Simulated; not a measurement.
# What a trial cell of CrRuO2 relaxes into

Method: DFT PBE, scalar-relativistic, plane waves, PAW. Cutoff 420 eV, Γ-centred k mesh, Gaussian smearing, collinear spin, first started from parallel moments.

The start puts CrRuO2 on the sites of a reported CaFeO2 cell (P4/mmm, No. 123), with Cr in place of Ca, Ru in place of Fe, at a guessed volume.

```
Cr Ru O
1.0
     3.50584    0.00000    0.00000
     0.00000    3.50584    0.00000
     0.00000    0.00000    3.02246
Cr Ru O
1 1 2
Direct
  0.50000 0.50000 0.50000
  0.00000 0.00000 0.00000
  0.50000 0.00000 0.00000
  0.00000 0.50000 0.00000
```

Steps on the 6×6×6 mesh (4 atoms). 8 of 9 steps are shown, and the free energy counts from the last. Trial steps that were taken back and renewals of the plane-wave basis can be among the rows.

```tsv
step	ΔF (meV/atom)	V (Å³/atom)	P (GPa)
1	722.4	9.29	90.21
2	221.1	10.29	36.20
3	52.4	10.79	10.07
4	38.0	11.23	-2.23
5	36.7	11.10	0.00
6	3.5	11.10	4.24
7	0.7	11.27	0.67
9	0.0	11.30	0.08
```

A final relaxation ran on a 12×12×16 mesh. The relaxed crystal, P4/mmm (No. 123):

Space group P4/mmm (No. 123). a = 3.940 Å, b = 3.940 Å, c = 2.887 Å, α = 90.00°, β = 90.00°, γ = 90.00°
```csv
atom,site,symmetry,x,y,z
Cr,1d,4/mmm,0.5000,0.5000,0.5000
Ru,1a,4/mmm,0.0000,0.0000,0.0000
O,2f,mmm.,0.5000,0.0000,0.0000
```

```yaml
Volume_per_atom: 11.20 Å³
Density: 6.86 g/cm³
Energy_over_the_elements: -0.41 eV/atom
Gap_on_the_12×12×16_mesh: 0 eV (a metal)
Net_moment_per_atom: 0.74 μB
Largest_site_moment: 3.52 μB
```

Energies over the elements count from the elements' standard structures at the same level (O₂ as a molecule), with no empirical corrections.

The final run used a 12×12×16 mesh on its 4-atom cell and 0.10 eV smearing. For metals, differences of a few meV/atom aren't resolved.

A structure relaxed within its symmetry needn't be a true minimum.

Cost: 3 runs of about 2.6 core-minutes in all, on AMD EPYC 9R45 (Zen 5) (shared hosts).